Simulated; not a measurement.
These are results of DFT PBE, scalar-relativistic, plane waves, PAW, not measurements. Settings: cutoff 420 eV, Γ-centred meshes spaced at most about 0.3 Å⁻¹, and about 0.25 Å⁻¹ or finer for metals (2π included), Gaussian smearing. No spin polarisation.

Each guess is relaxed in cell and atoms at zero pressure, on a coarse mesh first where it starts far from rest and then on a converged one. The steps can't lower the symmetry of the start, but it can rise. Energies are static (0 K, no zero-point motion).

Two unrelaxed guesses for Be3CdSe:

A.

```yaml
crystal:
  lattice:
    - [3.81846, 0.00000, 0.00000]
    - [0.00000, 3.81846, 0.00000]
    - [0.00000, 0.00000, 5.02728]
  atoms:
    - { symbol: Be, position: [0.50000, 0.00000, 0.19528] }
    - { symbol: Be, position: [0.00000, 0.50000, 0.19528] }
    - { symbol: Be, position: [0.00000, 0.00000, 0.54911] }
    - { symbol: Cd, position: [0.00000, 0.00000, 0.97332] }
    - { symbol: Se, position: [0.50000, 0.50000, 0.69522] }
```

B.

```yaml
crystal:
  lattice:
    - [4.34370, 0.00000, 0.00000]
    - [0.00000, 4.34370, 0.00000]
    - [0.00000, 0.00000, 4.34370]
  atoms:
    - { symbol: Be, position: [0.50000, 0.00000, 0.50000] }
    - { symbol: Be, position: [0.00000, 0.50000, 0.50000] }
    - { symbol: Be, position: [0.50000, 0.50000, 0.00000] }
    - { symbol: Cd, position: [0.50000, 0.50000, 0.50000] }
    - { symbol: Se, position: [0.00000, 0.00000, 0.00000] }
```

Question: Do they relax into the same structure? If not, which is lower?

Answer: No. A ends lower, by 0.73 eV/atom. A: P4mm at 14.7 Å³/atom → P4mm at 14.6 Å³/atom; B: Pm-3m at 16.4 Å³/atom → Pm-3m (antiperovskite type) at 18.2 Å³/atom. Counting Be or Cd atoms around Se (for each partner element, those within 1.25 times its shortest distance or 1.15 times the sum of covalent radii, where it is the nearest in units of that sum or under 1.3; the shortest distance is added where it is long for a bond), the end of A has Se 8 and the end of B has Se 12 from 3.2 Å. End of A. Conventional cell: a = 3.189 Å, c = 7.167 Å. Be on a site of symmetry 2mm is surrounded by 4 Be at 2.25 Å, 2 Be at 2.43 Å, 2 Cd at 2.72 Å and 2 Se at 3.15 Å; around Cd lie 4 Be at 2.72 Å, 1 Be at 3.12 Å, 4 Se at 3.18 Å and 4 Cd at 3.19 Å; Se has 4 Be at 2.42 Å, 4 Be at 3.15 Å, 4 Cd at 3.18 Å and 4 Se at 3.19 Å; 1 more site not described. End of B. Conventional cell: a = 4.495 Å. Be is surrounded by 2 Cd at 2.25 Å, 4 Se at 3.18 Å and 8 Be at 3.18 Å; around Cd lie 6 Be at 2.25 Å; Se is surrounded by 12 Be at 3.18 Å (long contacts).

Ends held by symmetry can be saddle points. Even the lowest of the cells shown lies +0.38 eV/atom against the elements. Some structure types and database cells were kept out of the candidates from the start, so a known form may be missing.
